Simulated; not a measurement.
All numbers below come from an electronic-structure code, DFT PBE, scalar-relativistic, plane waves, PAW. Several structures of BiP3S2 were relaxed, and the powder pattern of one of them was computed from 10° to 70° in 2θ (λ = 1.5406 Å; lines under 1 % are left out).

Cu Kα1 powder pattern (kinematic, no thermal factors).
2θ (°) (relative intensity): 12.57 (44), 16.10 (100), 18.55 (14), 18.89 (3), 19.04 (17), 20.54 (3), 20.84 (22), 24.25 (17), 24.77 (29), 25.48 (12), 25.59 (13), 25.91 (12), 26.05 (36), 26.28 (14), 27.19 (13), 27.29 (12), 27.31 (4), 27.41 (6), 29.11 (9), 29.30 (8), 29.71 (6), 30.04 (10), 30.69 (3), 30.79 (22), 30.97 (21), 30.97 (6), 30.97 (5), 31.33 (6), 31.90 (9), 31.99 (9), 32.20 (1), 32.80 (21), 33.40 (14), 34.15 (3), 34.82 (3), 34.99 (2), 35.20 (16), 35.37 (17), 35.62 (2), 35.87 (2), 37.60 (6), 37.90 (9), 37.91 (9), 38.31 (3), 38.34 (1), 38.64 (3), 38.72 (2), 39.35 (5), 39.35 (5), 39.57 (6), 39.69 (4), 39.87 (2), 40.09 (1), 40.81 (8), 40.98 (3), 41.10 (8), 41.10 (3), 41.25 (4), 41.60 (4), 41.74 (5), 41.77 (2), 41.83 (6), 41.96 (5), 42.11 (5), 42.16 (3), 42.42 (2), 42.44 (3), 43.47 (11), 44.41 (15), 45.06 (4), 45.09 (9), 45.17 (4), 45.26 (3), 45.35 (8), 45.70 (4), 45.76 (3), 45.95 (2), 45.97 (5), 46.11 (4), 46.11 (4), 48.01 (2), 48.32 (1), 48.80 (3), 48.84 (2), 48.92 (4), 49.23 (3), 49.40 (3), 49.54 (3), 49.58 (10), 49.68 (6), 50.28 (2), 50.60 (5), 50.80 (1), 50.91 (4), 51.30 (2), 51.42 (1), 51.92 (2), 52.11 (4), 52.26 (2), 52.35 (3), 52.44 (2), 52.44 (3), 52.59 (4), 52.74 (2), 53.09 (2), 53.27 (2), 53.27 (1), 53.50 (2), 53.58 (1), 53.58 (2), 54.08 (1), 54.28 (2), 54.40 (2), 55.23 (5), 55.23 (5), 55.76 (2), 55.83 (2), 56.05 (2), 56.08 (3), 56.10 (2), 56.11 (2), 56.17 (2), 56.30 (3), 56.58 (2), 56.61 (2), 56.80 (2), 56.92 (3), 56.93 (1), 56.94 (1), 57.14 (2), 57.40 (2), 57.55 (4), 57.66 (4), 57.68 (2), 57.96 (1), 58.19 (1), 58.92 (1), 58.98 (3), 59.01 (1), 59.12 (2), 59.16 (3), 59.28 (2), 59.49 (4), 59.49 (3), 59.95 (1), 59.99 (1), 60.55 (1), 60.62 (3), 60.63 (1), 60.83 (3), 60.99 (2), 61.21 (2), 61.57 (2), 61.73 (2), 62.43 (3), 62.62 (1), 62.73 (1), 62.89 (1), 63.65 (1), 64.06 (2), 64.13 (1), 64.24 (1), 64.61 (1), 64.65 (1), 64.90 (1), 65.00 (1), 65.11 (1), 65.26 (1), 65.32 (1), 65.35 (1), 65.68 (1), 65.95 (1), 66.00 (1), 66.01 (1), 66.35 (1), 66.67 (1), 67.18 (1), 67.26 (1), 67.82 (2), 68.13 (3), 68.23 (3), 68.53 (4), 68.93 (4), 69.06 (1), 69.21 (1), 69.25 (1)

Question: Which structure gives it?
A.

```cif
data_structure
_symmetry_space_group_name_H-M 'P-3m1'
_symmetry_Int_Tables_number 164
_cell_length_a 3.4710
_cell_length_b 3.4710
_cell_length_c 10.6354
_cell_angle_alpha 90.000
_cell_angle_beta 90.000
_cell_angle_gamma 120.000
_cell_volume 110.97
loop_
_atom_site_label
_atom_site_type_symbol
_atom_site_symmetry_multiplicity
_atom_site_Wyckoff_symbol
_atom_site_fract_x
_atom_site_fract_y
_atom_site_fract_z
_atom_site_occupancy
Bi1 Bi 1 a 0.00000 0.00000 0.00000 1
P1 P 2 d 0.33333 0.66667 0.63133 1
P2 P 1 b 0.00000 0.00000 0.50000 1
S1 S 2 d 0.33333 0.66667 0.23131 1
```

B.

```cif
data_structure
_symmetry_space_group_name_H-M 'P1'
_symmetry_Int_Tables_number 1
_cell_length_a 3.6744
_cell_length_b 9.3180
_cell_length_c 11.0043
_cell_angle_alpha 88.817
_cell_angle_beta 89.600
_cell_angle_gamma 89.993
_cell_volume 376.68
loop_
_atom_site_label
_atom_site_type_symbol
_atom_site_symmetry_multiplicity
_atom_site_Wyckoff_symbol
_atom_site_fract_x
_atom_site_fract_y
_atom_site_fract_z
_atom_site_occupancy
Bi1 Bi 1 a 0.76358 0.93123 0.82021 1
Bi2 Bi 1 a 0.24835 0.06875 0.17980 1
P1 P 1 a 0.70827 0.55244 0.79072 1
P2 P 1 a 0.20862 0.43583 0.70235 1
P3 P 1 a 0.26462 0.08496 0.70042 1
P4 P 1 a 0.19593 0.44754 0.20927 1
P5 P 1 a 0.74447 0.91505 0.29959 1
P6 P 1 a 0.69223 0.56418 0.29764 1
S1 S 1 a 0.80184 0.72657 0.66670 1
S2 S 1 a 0.30009 0.25794 0.82603 1
S3 S 1 a 0.28421 0.27340 0.33326 1
S4 S 1 a 0.78778 0.74213 0.17401 1
```

C.

```cif
data_structure
_symmetry_space_group_name_H-M 'P3m1'
_symmetry_Int_Tables_number 156
_cell_length_a 3.4957
_cell_length_b 3.4957
_cell_length_c 12.9142
_cell_angle_alpha 90.000
_cell_angle_beta 90.000
_cell_angle_gamma 120.000
_cell_volume 136.67
loop_
_atom_site_label
_atom_site_type_symbol
_atom_site_symmetry_multiplicity
_atom_site_Wyckoff_symbol
_atom_site_fract_x
_atom_site_fract_y
_atom_site_fract_z
_atom_site_occupancy
Bi1 Bi 1 a 0.00000 0.00000 0.35256 1
P1 P 1 c 0.66667 0.33333 0.65418 1
P2 P 1 a 0.00000 0.00000 0.74475 1
P3 P 1 a 0.00000 0.00000 0.09416 1
S1 S 1 b 0.33333 0.66667 0.01353 1
S2 S 1 b 0.33333 0.66667 0.50082 1
```

Answer: B. Its strongest line, at 2θ = 16.10°, has d = λ/(2 sin θ) = 5.501 Å and is the (0 0 2) reflection of the conventional P1 cell with a = 3.674 Å, b = 9.318 Å, c = 11.004 Å, α = 88.8°, β = 89.6°, γ = 90.0°. The others have their strongest lines at 34.2° (A); 32.6° (C).

The cells needn't be stable.
